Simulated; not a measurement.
Level of theory: DFT PBE, scalar-relativistic, plane waves, PAW. Settings: cutoff 420 eV, Γ-centred meshes spaced at most about 0.3 Å⁻¹, and about 0.25 Å⁻¹ or finer for metals (2π included), Gaussian smearing. No spin polarisation.

Each guess is relaxed in cell and atoms at zero pressure, on a coarse mesh first where it starts far from rest and then on a converged one. The steps can't lower the symmetry of the start, but it can rise. Energies are static (0 K, no zero-point motion).

Two unrelaxed guesses for MoW:

A.

```
CELL_PARAMETERS angstrom
3.28096 0.00000 0.00000
0.00000 3.28096 0.00000
0.00000 0.00000 3.28096
ATOMIC_POSITIONS crystal
Mo 0.00000 0.00000 0.00000
W 0.50000 0.50000 0.50000
```

B.

```
CELL_PARAMETERS angstrom
1.46150 0.84380 4.77324
-1.46150 0.84380 4.77324
0.00000 -1.68760 4.77324
ATOMIC_POSITIONS crystal
Mo 0.00000 0.00000 0.00000
W 0.50000 0.50000 0.50000
```

Task: Do they relax into the same structure? If not, which is lower?

Result: No. A ends lower, by 0.40 eV/atom. A: Pm-3m at 17.7 Å³/atom → Pm-3m (caesium chloride type) at 16.0 Å³/atom; B: R-3m at 17.7 Å³/atom → R-3m (CuPt (L1_1) type) at 16.4 Å³/atom. Counting all near atoms (those within 1.25 times the shortest distance at each site; a plus sign parts nearer from farther groups), the end of A has Mo 8+6, W 8+6 and the end of B has Mo 6+6, W 6+6. End of A. Conventional cell: a = 3.172 Å. Mo is surrounded by 8 W at 2.75 Å and 6 Mo at 3.17 Å; W is surrounded by 8 Mo at 2.75 Å and 6 W at 3.17 Å. End of B. Conventional cell: a = 3.002 Å, c = 12.610 Å. Mo is surrounded by 6 W at 2.72 Å and 6 Mo at 3.00 Å; W has 6 Mo at 2.72 Å and 6 W at 3.00 Å.

Cells without such a test can be saddle points. Shaken at random and relaxed again, the end of A came back. These runs have no spin–orbit coupling, which can matter for W.
